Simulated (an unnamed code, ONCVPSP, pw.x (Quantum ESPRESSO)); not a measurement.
## pw.x on bcc Ni: one setting changed

Potential: optimised norm-conserving Vanderbilt (ONCV), ONCVPSP 4.0.1.1 (patched build), PBE; core [Ne], reference 3s2 3p6 3d8; waves: 3s: rc 1.25 bohr, ncon 4, nbas 8, qcut 10 1/bohr, 2 projectors, debl 1.8 Ha; 3p: rc 1.20 bohr, ncon 4, nbas 9, qcut 10 1/bohr, 2 projectors, debl 2.9 Ha; 3d: rc 1.55 bohr, ncon 4, nbas 8, qcut 12.2 1/bohr, 2 projectors, debl 1.9 Ha; local part: polynomial inside 1.10 bohr (lpopt 5, dvloc0 0 Ha); core correction: none. In the s channel the program set the typed energies aside and used -4.805, 0.250 Ha. In the p channel the program set the typed energies aside and used -3.348, 0.250 Ha.

The reference run (k-mesh 16³, cutoffs 135/540 Ry, Fermi–Dirac 0.01 Ry, mixing_beta 0.4, conv_thr 1e-9, no spin) gives -0.85 GPa at 10.983 Å³/atom, where all-electron LAPW gives -0.48 GPa. This run, with its own iteration cap, changes electron_maxstep to 2, a wrong or extreme entry chosen on purpose.

```
&control
  calculation='scf', prefix='x', pseudo_dir='./', outdir='./tmp', tstress=.true., disk_io='none'
/
&system
  ibrav=0, nat=1, ntyp=1, ecutwfc=135, ecutrho=540, nbnd=17,
  occupations='smearing', smearing='fd', degauss=0.01
/
&electrons
  conv_thr=1e-09, mixing_beta=0.4, electron_maxstep=2
/
ATOMIC_SPECIES
Ni 1.0 Ni.UPF
CELL_PARAMETERS angstrom
  -1.40029756 1.40029756 1.40029756
  1.40029756 -1.40029756 1.40029756
  1.40029756 1.40029756 -1.40029756
ATOMIC_POSITIONS crystal
Ni 0.0000 0.0000 0.0000
K_POINTS automatic
16 16 16 0 0 0
```

```bash
pw.x < Ni.scf.in > Ni.scf.out
```

**Question.** How does the run end?

**Answer.** It does not reach self-consistency within its iteration cap.

```
Message from routine setup:
     using ibrav=0 with symmetry is DISCOURAGED, use correct ibrav instead
     lattice parameter (alat)  =       4.5833  a.u.
     unit-cell volume          =      74.1170 (a.u.)^3
     number of electrons       =        18.00
     number of Kohn-Sham states=           17
     kinetic-energy cutoff     =     135.0000  Ry
     charge density cutoff     =     540.0000  Ry
     scf convergence threshold =      1.0E-09
     Exchange-correlation= PBE
     number of k points=   145  Fermi-Dirac smearing, width (Ry)=  0.0100
     iteration #  1     ecut=   135.00 Ry     beta= 0.40
     total energy              =    -325.71252612 Ry
     estimated scf accuracy    <      23.73987565 Ry
     iteration #  2     ecut=   135.00 Ry     beta= 0.40
     total energy              =    -331.75605783 Ry
     estimated scf accuracy    <       4.38744923 Ry
     convergence NOT achieved after   2 iterations: stopping
     Message from routine punch:
     Nothing written, as per user request (disk_io='none')
```

The run took about 42 s on one core of a shared host (Neoverse-N1, 64 threads, 124 GiB, load 55).

The version of Quantum ESPRESSO was 7.5.
